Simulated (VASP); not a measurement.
# Rh (an interface model) in VASP: single point with PBE

Aim: the single point of Rh (an interface model) with PBE.

Program: VASP 6.6.1. These are calculated values, not measurements. Logs are shortened: lines on timing, memory, paths and dates and some standing lists are left out, and cuts for length are marked.

### 1 The crystal as given

The cell holds a interface, 11 atoms: a = 2.708 Å, b = 2.708 Å, c = 24.319 Å, α = 90.00°, β = 90.00°, γ = 120.00°.

The cell was built by a generator and needn't be a form met in nature.

### 2 Single point, PBE

Contents of INCAR:

```
SYSTEM = Rh
PREC = Accurate
ENCUT = 520
EDIFF = 1E-6
ISMEAR = 1
SIGMA = 0.1
LREAL = .False.
LASPH = .True.
NELM = 100
ALGO = Fast
ISIF = 2
LWAVE = .False.
LCHARG = .False.
GGA = PE
KPAR = 4
```

Contents of KPOINTS:

```
Automatic mesh
0
Gamma
  20 20 4
  0 0 0
```

Contents of POSCAR:

```
Rh
1.0
    2.7076391100      0.0000000000      0.0000000000
   -1.3538195600      2.3448842800      0.0000000000
    0.0000000000      0.0000000000     24.3185548900
Rh
11
Direct
    0.0000000000      0.0000000000      0.0000000000
    0.3333330000      0.6666670000      0.0909091100
    0.6666670000      0.3333330000      0.1818182100
    0.0000000000      0.0000000000      0.2727273200
    0.3333330000      0.6666670000      0.3636364200
    0.6666670000      0.3333330000      0.4545455300
    0.0000000000      0.0000000000      0.5454546400
    0.3333330000      0.6666670000      0.6363637400
    0.6666670000      0.3333330000      0.7272728500
    0.0000000000      0.0000000000      0.8181819500
    0.3333330000      0.6666670000      0.9090910600
```

Potentials or basis: VASP PAW PBE potentials, release 64 (Rh_pv).

Launch:

```bash
$ cat potpaw_PBE.64/Rh_pv/POTCAR > POTCAR
$ mpirun -np 4 vasp_std > vasp.out
```

OUTCAR:

```text
SYSTEM = Rh
   PREC = Accurate
   ENCUT = 520
   EDIFF = 1E-6
   ISMEAR = 1
   LREAL = .False.
   LASPH = .True.
   NELM = 100
   ISIF = 2
   GGA = PE

 ion  position               nearest neighbor table
   1  0.000  0.000  0.000-  11 2.71  11 2.71  11 2.71   2 2.71   2 2.71   2 2.71
   2  0.333  0.667  0.091-   3 2.71   3 2.71   1 2.71   1 2.71   1 2.71   3 2.71
   3  0.667  0.333  0.182-   2 2.71   2 2.71   4 2.71   4 2.71   4 2.71   2 2.71
   4  0.000  0.000  0.273-   5 2.71   3 2.71   5 2.71   5 2.71   3 2.71   3 2.71
   5  0.333  0.667  0.364-   4 2.71   6 2.71   6 2.71   4 2.71   4 2.71   6 2.71
   6  0.667  0.333  0.455-   5 2.71   7 2.71   5 2.71   7 2.71   7 2.71   5 2.71
   7  0.000  0.000  0.545-   8 2.71   6 2.71   8 2.71   8 2.71   6 2.71   6 2.71
   8  0.333  0.667  0.636-   7 2.71   9 2.71   9 2.71   7 2.71   7 2.71   9 2.71
   9  0.667  0.333  0.727-  10 2.71   8 2.71   8 2.71  10 2.71  10 2.71   8 2.71
  10  0.000  0.000  0.818-   9 2.71  11 2.71   9 2.71   9 2.71  11 2.71  11 2.71
  11  0.333  0.667  0.909-   1 2.71   1 2.71   1 2.71  10 2.71  10 2.71  10 2.71

  LATTYP: Found a hexagonal cell.
 ALAT       =     2.7076391100
 C/A-ratio  =     8.9814609341

  Lattice vectors:

 A1 = (   2.7076391100,   0.0000000000,   0.0000000000)
 A2 = (  -1.3538195600,   2.3448842800,   0.0000000000)
 A3 = (   0.0000000000,   0.0000000000,  24.3185548900)

Analysis of symmetry for initial positions (statically):
=====================================================================
 Subroutine PRICEL returns:
 Original cell was already a primitive cell.

 Routine SETGRP: Setting up the symmetry group for a
 hexagonal supercell.

 Subroutine GETGRP returns: Found 12 space group operations
 (whereof  6 operations were pure point group operations)
 out of a pool of 24 trial point group operations.

The static configuration has the point symmetry C_3v.
 The point group associated with its full space group is D_3d.

Analysis of symmetry for dynamics (positions and initial velocities):
=====================================================================
 Subroutine PRICEL returns:
 Original cell was already a primitive cell.

 Routine SETGRP: Setting up the symmetry group for a
 hexagonal supercell.

 Subroutine GETGRP returns: Found 12 space group operations
 (whereof  6 operations were pure point group operations)
 out of a pool of 24 trial point group operations.

The dynamic configuration has the point symmetry C_3v.
 The point group associated with its full space group is D_3d.

 Subroutine INISYM returns: Found 12 space group operations
 (whereof  6 operations are pure point group operations),
 and found     1 'primitive' translations

----------------------------------------------------------------------------------------

                                     Primitive cell

  volume of cell :     154.4009

  direct lattice vectors                    reciprocal lattice vectors
     2.707639110  0.000000000  0.000000000     0.369325438  0.213230139  0.000000000
    -1.353819560  2.344884280  0.000000000     0.000000000  0.426460277  0.000000000
     0.000000000  0.000000000 24.318554890     0.000000000  0.000000000  0.041120864

  length of vectors
     2.707639110  2.707639135 24.318554890     0.426460281  0.426460277  0.041120864

  position of ions in fractional coordinates (direct lattice)
     0.000000000  0.000000000  0.000000000
     0.333333000  0.666667000  0.090909110
     0.666667000  0.333333000  0.181818210
     0.000000000  0.000000000  0.272727320
     0.333333000  0.666667000  0.363636420
     0.666667000  0.333333000  0.454545530
     0.000000000  0.000000000  0.545454640
     0.333333000  0.666667000  0.636363740
     0.666667000  0.333333000  0.727272850
     0.000000000  0.000000000  0.818181950
     0.333333000  0.666667000  0.909091060

  ion indices of the primitive-cell ions
   primitive index   ion index
                 1           1
                 2           2
                 3           3
                 4           4
                 5           5
                 6           6
                 7           7
                 8           8
                 9           9
                10          10
                11          11

----------------------------------------------------------------------------------------

 KPOINTS: Automatic mesh

Automatic generation of k-mesh.
 Grid dimensions read from file:
 generate k-points for:   20   20    4

 Generating k-lattice:

  Cartesian coordinates                     Fractional coordinates (reciprocal lattice)
     0.018466272  0.010661507  0.000000000     0.050000000  0.000000000  0.000000000
     0.000000000  0.021323014  0.000000000     0.000000000  0.050000000  0.000000000
     0.000000000  0.000000000  0.010280216     0.000000000  0.000000000  0.250000000

  Length of vectors
     0.021323014  0.021323014  0.010280216

  Shift w.r.t. Gamma in fractional coordinates (k-lattice)
     0.000000000  0.000000000  0.000000000

 Subroutine IBZKPT returns following result:
 ===========================================

 Found    165 irreducible k-points:

 Following reciprocal coordinates:
            Coordinates               Weight
  0.000000  0.000000  0.000000      1.000000
  0.050000  0.000000  0.000000      6.000000
  0.100000 -0.000000  0.000000      6.000000
  0.150000  0.000000  0.000000      6.000000
  0.200000 -0.000000  0.000000      6.000000
  0.250000 -0.000000  0.000000      6.000000
[... 16 lines left out ...]
  0.200000  0.100000  0.000000     12.000000
  0.250000  0.100000  0.000000     12.000000
 [... further k-points ...]
   k-points           NKPTS =    165   k-points in BZ     NKDIM =    165   number of bands    NBANDS=     99
   number of dos      NEDOS =    301   number of ions     NIONS =     11
   total plane-waves  NPLWV =  76800
   dimension x,y,z NGX =    20 NGY =   20 NGZ =  192
   dimension x,y,z NGXF=    40 NGYF=   40 NGZF=  384
   ions per type =              11
   NGX,Y,Z   is equivalent  to a cutoff of  12.28, 12.28, 13.13 a.u.
   NGXF,Y,Z  is equivalent  to a cutoff of  24.56, 24.56, 26.25 a.u.
 SYSTEM =  Rh
   PREC   = accura    normal or accurate (medium, high low for compatibility)
   ISTART =      0    job   : 0-new  1-cont  2-samecut
   ICHARG =      2    charge: 1-file 2-atom 10-const
   ISPIN  =      1    spin polarized calculation?
   LNONCOLLINEAR =      F non collinear calculations
   LSORBIT =      F    spin-orbit coupling
   LASPH  =      T    aspherical Exc in radial PAW
   ENCUT  =  520.0 eV  38.22 Ry    6.18 a.u.   5.03  5.03 45.22*2*pi/ulx,y,z
   NELM   =    100;   NELMIN=  2; NELMDL= -5     # of ELM steps
   EDIFF  = 0.1E-05   stopping-criterion for ELM
   LREAL  =      F    real-space projection
   EDIFFG = 0.1E-04   stopping-criterion for IOM
   NSW    =      0    number of steps for IOM
   IBRION =     -1    ionic relax: 0-MD 1-quasi-New 2-CG
   NFREE  =      0    steps in history (QN), initial steepest desc. (CG)
   ISIF   =      2    stress and relaxation
   ISYM   =      2    0-nonsym 1-usesym 2-fastsym
   POTIM  = 0.5000    time-step for ionic-motion
   TEBEG  =    0.0;   TEEND  =   0.0 temperature during run
   PSTRESS=    0.0 pullay stress
   NELECT =     165.0000    total number of electrons
   NUPDOWN=      -1.0000    fix difference up-down
   EMIN   =  10.00;   EMAX   =-10.00  energy-range for DOS
   EFERMI =   0.00;   METHOD = LEGACY
   ISMEAR =     1;   SIGMA  =   0.10  broadening in eV -4-tet -1-fermi 0-gaus
   EFERMI_NEDOS =   21; number of points for ismear=-14 and -15
   IALGO  =     68    algorithm
   IMIX   =      4    mixing-type and parameters
     AMIX     =   0.40;   BMIX     =  1.00
     AMIX_MAG =   1.60;   BMIX_MAG =  1.00
  volume/ion in A,a.u.               =      14.04        94.72
  Fermi-wavevector in a.u.,A,eV,Ry     =   1.673733  3.162897 38.115115  2.801382
  Thomas-Fermi vector in A             =   2.758652
   LORBIT       =      0    0 simple, 1 ext, 2 COOP (PROOUT), +10 PAW based schemes
   GGA     = PE    functional components
   LHFCALC =     F    Hartree Fock is set to
   AEXX    =    0.0000 exact exchange contribution
   IVDW    =     0    specifies the selected vdW correction
   LEPSILON=     F    determine dielectric tensor
   LRPA    =     F    only Hartree local field effects (RPA)
 non-spin polarized calculation
 RMM-DIIS sequential band-by-band and
 Methfessel and Paxton  Order N= 1 SIGMA  =   0.10
  energy-cutoff  :      520.00
  volume of cell :      154.40
 maximum number of plane-waves:      4209
   NGX = 11   NGY = 11   NGZ = 91

 number of electron     164.9999996 magnetization

 Free energy of the ion-electron system (eV)
  ---------------------------------------------------
  ext. energy  EPLUGINS =         0.00000000
  ---------------------------------------------------
  free energy    TOTEN  =       -79.76811625 eV

  energy without entropy =      -79.76976525  energy(sigma->0) =      -79.76866592

 E-fermi :  11.5389     XC(G=0): -13.8982

 val. band max:       11.5387986303   @ k =   0.4500   0.0500   0.0000
 cond. band min:      11.5391744799   @ k =   0.3500   0.2500   0.0000
 fundamental gap:      0.0003758496
 Fermi energy:        11.5388625929

 k-point     1 :       0.0000    0.0000    0.0000
  band No.  band energies     occupation
      1     -35.4911      2.00000
      2     -35.4757      2.00000
      3     -35.3851      2.00000
      4     -35.3782      2.00000
      5     -35.2102      2.00000
      6     -35.2092      2.00000
[... 86 lines left out ...]
     93      11.5950      0.19572
     94      11.9126     -0.00000

 k-point     2 :       0.0500    0.0000    0.0000
  band No.  band energies     occupation
      1     -35.4860      2.00000
      2     -35.4706      2.00000
      3     -35.3819      2.00000
      4     -35.3751      2.00000
      5     -35.2105      2.00000
      6     -35.2096      2.00000
[... 2220 lines left out ...]
     93      12.1563     -0.00000
     94      13.1235     -0.00000

 [... further k-points ...]

 [bands above 94 left out]

------------------------ aborting loop because EDIFF is reached ----------------------------------------

  FORCE on cell =-STRESS in cart. coord.  units (eV):
  Direction    XX          YY          ZZ          XY          YZ          ZX
  --------------------------------------------------------------------------------------
  -------------------------------------------------------------------------------------
  Total        0.2788108      0.2788108      0.1786294     -0.0000000      0.0000000     -0.0000000
  in kB        2.8931456      2.8931456      1.8535897     -0.0000000      0.0000000     -0.0000000
  external PRESSURE =       2.5466270 kB  Pullay stress =       0.0000000 kB

 VOLUME and BASIS-vectors are now :
 -----------------------------------------------------------------------------
  energy-cutoff  :      520.00
  volume of cell :      154.40
      direct lattice vectors                 reciprocal lattice vectors
     2.707639110  0.000000000  0.000000000     0.369325438  0.213230139  0.000000000
    -1.353819560  2.344884280  0.000000000     0.000000000  0.426460277  0.000000000
     0.000000000  0.000000000 24.318554890     0.000000000  0.000000000  0.041120864

 POSITION                                       TOTAL-FORCE (eV/Angst)
 -----------------------------------------------------------------------------------
      0.00000      0.00000      0.00000        -0.000000     -0.000000      0.129246
     -0.00000      1.56326      2.21078         0.000000      0.000000      0.019849
      1.35382      0.78163      4.42156        -0.000000     -0.000000     -0.041269
      0.00000      0.00000      6.63233         0.000000     -0.000000      0.004898
     -0.00000      1.56326      8.84311         0.000000      0.000000     -0.003844
      1.35382      0.78163     11.05389         0.000000      0.000000     -0.000000
      0.00000      0.00000     13.26467        -0.000000      0.000000      0.003844
     -0.00000      1.56326     15.47545        -0.000000      0.000000     -0.004898
      1.35382      0.78163     17.68622         0.000000      0.000000      0.041269
      0.00000      0.00000     19.89700        -0.000000     -0.000000     -0.019849
     -0.00000      1.56326     22.10778         0.000000      0.000000     -0.129246
 -----------------------------------------------------------------------------------
    total drift:                                0.001366     -0.000789      0.000446

  FREE ENERGIE OF THE ION-ELECTRON SYSTEM (eV)
  ---------------------------------------------------
  free  energy   TOTEN  =       -79.7681162501 eV

  energy  without entropy=      -79.7697652543  energy(sigma->0) =      -79.76866592
```

It took 10 min on 4 MPI ranks of Intel Xeon 6975P-C (Granite Rapids), shared host; peak memory 1.4 GiB.

What came out:

| Item | Value |
| --- | --- |
| Free energy | -79.7681 eV |
| Pressure | 0.3 GPa |
| Largest force | 0.129 eV/Å |
| Band gap on the k mesh | none (metal or under the smearing width) |

Forces in eV/Å, atoms in the order of the input:
```
Rh   0.000  0.000  0.129
Rh   0.000  0.000  0.020
Rh   0.000  0.000 -0.041
Rh   0.000  0.000  0.005
Rh   0.000  0.000 -0.004
Rh   0.000  0.000  0.000
Rh   0.000  0.000  0.004
Rh   0.000  0.000 -0.005
Rh   0.000  0.000  0.041
Rh   0.000  0.000 -0.020
Rh   0.000  0.000 -0.129
```

Levels at points of the mesh, in eV from the Fermi level:
```csv
k point,band 77,band 78,band 79,band 80,band 81,band 82,band 83,band 84,band 85,band 86
"(0.00, 0.00, 0.00)",-1.31,-1.03,-1.03,-1.02,-1.02,-0.98,-0.98,-0.97,-0.97,-0.58
"(0.50, 0.00, 0.00)",0.53,0.55,0.58,0.59,0.64,0.65,0.71,0.72,0.72,0.78
"(0.00, 0.00, 0.50)",-1.04,-1.04,-1.03,-1.03,-0.98,-0.98,-0.85,-0.85,-0.82,-0.82
"(0.50, 0.00, 0.50)",0.53,0.56,0.57,0.61,0.62,0.68,0.69,0.74,0.77,0.85
```
